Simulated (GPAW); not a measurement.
Write an ASE script for GPAW 26.7.0 that does the following.

```
Task                : relaxation of cell and atoms
Functional          : BLYP
Potentials or basis : PAW data sets generated in the run's folder for this functional
Cutoff              : 800 eV
Basis               : pw
k mesh              : 8 × 8 × 8
Occupations         : fermi-dirac, width 0.05 eV
Spin                : no spin polarisation
Eigensolver         : davidson
Maxiter             : 150
Optimizer           : BFGS
Fmax                : 0.02 eV/Å
Max steps           : 60
```

The structure of AlO lies in AlO.xyz:

```xyz
2
Lattice="2.7691900000 0.0000000000 0.0000000000 0.0000000000 2.7691900000 0.0000000000 0.0000000000 0.0000000000 2.7691900000" Properties=species:S:1:pos:R:3 pbc="T T T"
Al     1.3845950000      1.3845950000      1.3845950000
O      0.0000000000      0.0000000000      0.0000000000
```

The cell was built by a generator and needn't be a form met in nature.

These files were run (other wordings do the same):

run.py

```python
from ase.filters import FrechetCellFilter
from ase.io import read, write
from ase.optimize import BFGS
from gpaw import GPAW, PW, setup_paths

setup_paths.insert(0, '.')

atoms = read('AlO.xyz')

calc = GPAW(mode=PW(800),
            xc='BLYP',
            kpts={'size': (8, 8, 8), 'gamma': True},
            occupations={'name': 'fermi-dirac', 'width': 0.05},
            nbands=12,
            convergence={'density': 1e-05, 'energy': 1e-05},
            eigensolver='davidson',
            maxiter=150,
            txt='gpaw.txt')
atoms.calc = calc
opt = BFGS(FrechetCellFilter(atoms), trajectory='relax.traj', logfile='-')
done = opt.run(fmax=0.02, steps=60)
calc.write('gs.gpw')
write('result.traj', atoms)
print('Converged:', done)
print('Cell:', atoms.cell.cellpar().round(4))
print('Volume:', round(atoms.get_volume(), 4))
print(atoms.get_scaled_positions().round(5))
```

Potentials or basis: PAW data sets generated in the run's folder for this functional, pw.

Launch:

```sh
$ gpaw-setup -f BLYP Al O
$ OMP_NUM_THREADS=1 python run.py
```

Results of the run:

```
Relaxed volume                         : 10.99 Å³/atom
Relaxed cell                           : a = 2.801 Å, b = 2.801 Å, c = 2.801 Å, α = 90.00°, β = 90.00°, γ = 90.00°
Space group after relaxing (to 0.05 Å) : Pm-3m (No. 221)
Energy gained by relaxing              : 5.4 meV/atom
Ionic steps                            : 3
Pressure after relaxing                : 0.1 GPa
Band gap on the k mesh                 : none (metal or under the smearing width)
```

Caveat: the real-space grid changes only in steps as the cell moves; an odd number of electrons without spin polarisation forces a metal; a magnetic or distorted state may lie lower.

Run time: 16 s on 1 thread of Arm Neoverse V2, on a shared host, peak memory 0.16 GiB.
